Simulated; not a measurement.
Level of theory: DFT PBE, scalar-relativistic, plane waves, PAW. Settings: cutoff 420 eV, Γ-centred meshes spaced at most about 0.3 Å⁻¹, and about 0.25 Å⁻¹ or finer for metals (2π included), Gaussian smearing. No spin polarisation.

Temperature and zero-point effects are left out.

Compare these two cells of Ta₂SiN₂, each relaxed at this level.

A. Space group Pmmn (No. 59), orthorhombic, a = 3.769 Å, b = 4.293 Å, c = 8.626 Å. Around Ta on its first site lie 5 N at 2.02–2.15 Å and 6 Ta at 2.94–3.03 Å; Ta on its second site is surrounded by 3 N at 2.15–2.17 Å, 2 Si at 2.58 Å, 2 Si at 2.81 Å and 2 Ta at 2.94 Å; around Si lie 1 N at 1.81 Å, 2 Ta at 2.58 Å and 2 Ta at 2.81 Å; around N on its first site lie 1 Si at 1.81 Å, 1 Ta at 2.02 Å and 2 Ta at 2.15 Å; around N on its second site lie 5 Ta at 2.07–2.17 Å.

B. Space group P6_3/mmc (No. 194), hexagonal, a = 3.482 Å, c = 12.776 Å. Ta is surrounded by 4 N at 2.08–2.20 Å and 3 Si at 2.72 Å; Si has 6 Ta at 2.72 Å and 6 N at 3.10 Å; N has 4 Ta at 2.08–2.20 Å, 3 N at 2.61 Å and 3 Si at 3.10 Å.

Task: Which form is favoured at zero pressure, and by what margin per atom?

Result: B is lower, by 33 meV/atom. A has space group Pmmn (No. 59), 14.0 Å³/atom and no gap on its mesh; B has space group P6_3/mmc (No. 194), 13.4 Å³/atom and no gap. The shortest distance is 1.81 Å (Si–N) in A and 2.08 Å (Ta–N) in B. The denser one is the lower, and pressure would at first widen the difference. Both come from invented guesses.

Spin–orbit coupling, which can matter for Ta, is left out. Cells relaxed within their symmetry can be saddle points.
